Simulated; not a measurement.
Relaxed sheet of LaSBr:

```
CELL_PARAMETERS angstrom
4.15074 0.00000 0.00000
-2.07537 3.59464 0.00000
0.00000 0.00000 32.00000
ATOMIC_POSITIONS crystal
La 0.00000 0.00000 0.50707
S 0.33333 0.66667 0.55038
Br 0.33333 0.66667 0.44256
```

All numbers below come from an electronic-structure code, DFT PBE+D3(BJ), scalar-relativistic, plane waves, PAW. Settings: cutoff 420 eV, Γ-centred mesh 6×6×1 on the computed 3-atom cell, Gaussian smearing of 0.02 eV; no spin polarisation. The sheet is isolated along c (Coulomb cut-off).

Atoms relax at each strain; gaps are the least on the k mesh and, where one was run, the band path; stress is positive in compression. Unstrained, the thickness is 3.450 Å; its gap was read on the k mesh alone and doesn't compare with the rows, so it is left out.

(1) How does it respond to strain along x (y held)?

Spin-orbit coupling is left out, which matters for the bands of heavy elements. Empty f levels come out too low without a Hubbard U and can form the conduction band's edge or flat bands above it. The sheet is a generated trial structure of the 1H type, which may not exist.

Results:

(1) 
| strain (%) | ΔE (meV/cell) | σxx (N/m) | σyy (N/m) | gap | thickness (Å) |
| --- | --- | --- | --- | --- | --- |
| -2 | 7.1 | 0.77 | 0.38 | 2.71 eV | 3.479 |
| +2 | 6.6 | -0.71 | -0.38 | 2.65 eV | 3.424 |
| +5 | 40.3 | -1.69 | -0.95 | 2.54 eV | 3.388 |

The stresses at ±2 % give C11 = 37 N/m along the strain and C12 = 19 N/m across it. The energy's curvature, (ΔE₊ + ΔE₋)/(ε²·A) with A = 14.92 Å², gives 37 N/m for C11.

Wall times with 3 atoms in the input, where recorded: PBE+D3(BJ) cell relaxation, 9.3 s; PBE+D3(BJ) relaxation (3 runs), 27 to 34 s each. They ran on 2 threads of Arm Neoverse V1. Launch command: `dft run input.yaml --threads 2 --pin off --max-ram 5632MiB --backend cpu --events-out ev --progress --plain --runs-dir out`. Each time covers all that its run computed. The hosts were shared, and the program was a development build.
